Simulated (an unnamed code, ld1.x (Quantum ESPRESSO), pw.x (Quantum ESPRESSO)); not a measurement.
# From atom to crystal: ultrasoft potential for Mg

Mg (Z = 12), ultrasoft, made with ld1.x (Quantum ESPRESSO) 7.5 (PBE, scalar-relativistic). Core [He], reference 2s2 2p6 3s2 3p0. Waves: 2s (bound): rcut 0.95, rcutus 1.15 bohr; 3s (bound): rcut 0.95, rcutus 1.15 bohr; 2p (bound): rcut 1.05, rcutus 1.30 bohr; 3p (bound, empty): rcut 1.05, rcutus 1.30 bohr; 3d channel at 0.05 Ry: rcut 0.90, rcutus 1.15 bohr; 3d channel at 0.85 Ry: rcut 0.90, rcutus 1.15 bohr. Local part: all-electron potential smoothed inside 1.00 bohr (lloc = -1). Core correction: Bessel-smoothed model core inside 1.10 bohr. Augmentation charge: PSQ, inside the norm-conserving radii.

Crystal test: fcc Mg in pw.x 7.5, no spin, 13³ k-points, Fermi–Dirac smearing 0.01 Ry, cutoffs 100/800 Ry. The lattice is a test structure that the element need not adopt, and mesh and smearing are coarse.

pw.x input:

```
&control
  calculation='scf', prefix='x', pseudo_dir='./', outdir='./tmp', tstress=.true., disk_io='low'
/
&system
  ibrav=0, nat=1, ntyp=1, ecutwfc=100, ecutrho=800, nbnd=12,
  occupations='smearing', smearing='fd', degauss=0.01
/
&electrons
  conv_thr=1e-09, mixing_beta=0.4, electron_maxstep=70
/
ATOMIC_SPECIES
Mg 1.0 Mg.UPF
CELL_PARAMETERS angstrom
  0.00000000 2.26363734 2.26363734
  2.26363734 0.00000000 2.26363734
  2.26363734 2.26363734 0.00000000
ATOMIC_POSITIONS crystal
Mg 0.0000 0.0000 0.0000
K_POINTS automatic
13 13 13 0 0 0
```

```bash
pw.x < Mg.scf.in > Mg.scf.out
```

Task: How does the run end?

Result: Failed (cdiaghg: S matrix not positive definite). The atomic test gives a lowest overlap eigenvalue of -0.20 in the s channel. The ghost test of this file was not conclusive. Its overlap operator is not positive definite. The log shows:

```
Message from routine setup:
     using ibrav=0 with symmetry is DISCOURAGED, use correct ibrav instead
     lattice parameter (alat)  =       6.0495  a.u.
     unit-cell volume          =     156.5479 (a.u.)^3
     number of electrons       =        10.00
     number of Kohn-Sham states=           12
     kinetic-energy cutoff     =     100.0000  Ry
     charge density cutoff     =     800.0000  Ry
     scf convergence threshold =      1.0E-09
     Exchange-correlation= PBE
     number of k points=    84  Fermi-Dirac smearing, width (Ry)=  0.0100
     iteration #  1     ecut=   100.00 Ry     beta= 0.40
     total energy              =    -126.50846230 Ry
     estimated scf accuracy    <       0.00393112 Ry
     iteration #  2     ecut=   100.00 Ry     beta= 0.40
     total energy              =    -126.50834818 Ry
     estimated scf accuracy    <       0.00124040 Ry
     iteration #  3     ecut=   100.00 Ry     beta= 0.40
     total energy              =    -126.50840862 Ry
     estimated scf accuracy    <       0.00004595 Ry
     iteration #  4     ecut=   100.00 Ry     beta= 0.40
     Error in routine cdiaghg (36):
     S matrix not positive definite
```
